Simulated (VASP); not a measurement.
The system is ScSi.

```
CELL_PARAMETERS angstrom
0.00000 2.50743 2.50743
2.50743 0.00000 2.50743
2.50743 2.50743 0.00000
ATOMIC_POSITIONS crystal
Sc 0.00000 0.00000 0.00000
Si 0.50000 0.50000 0.50000
```

The cell was built by a generator and needn't be a form met in nature.

| Quantity | Value |
| --- | --- |
| Program | VASP 6.6.1 |
| Task | relaxation of cell and atoms |
| Functional | r2SCAN |
| Potentials or basis | VASP PAW PBE potentials, release 64 (Sc_sv, Si) |
| Cutoff | 600 eV |
| k mesh | 9 × 9 × 9 |
| Occupations | gaussian, width 0.05 eV |
| Spin | no spin polarisation |

At the start: pressure 32.1 GPa; volume 15.76 Å³/atom.

How do energy, volume and symmetry change on relaxing?

Over 3 steps the energy falls by 389.7 meV/atom and the volume is 20.51 Å³/atom (+30.1 %); space group Fm-3m (No. 225, to 0.05 Å).

The path:
```tsv
step	energy change (eV)	largest force (eV/Å)	pressure (GPa)	volume (Å³)
1	0.0000	0.0000	32.12	31.53
2	-0.5395	0.0000	-9.28	48.26
3	-0.7794	0.0000	-0.06	41.02
```

Final structure:
```
Sc Si
1.0
     0.00000    2.73733    2.73733
     2.73733    0.00000    2.73733
     2.73733    2.73733    0.00000
Sc Si
1 1
Direct
  0.00000 0.00000 0.00000
  0.50000 0.50000 0.50000
```

Caveat: the volume moved by over 15 % at a fixed basis, so the end points are rough; the PAW data sets were made with another functional, which shifts forces and pressure a little.

Run time: the r2SCAN cell relaxation behind this (2 atoms in its input) took 2.9 min of wall time on one MPI rank of AMD EPYC 9R45 (Zen 5). Command: `mpirun -np 1 vasp_std > vasp.out`. The host was shared, so the time is rough.
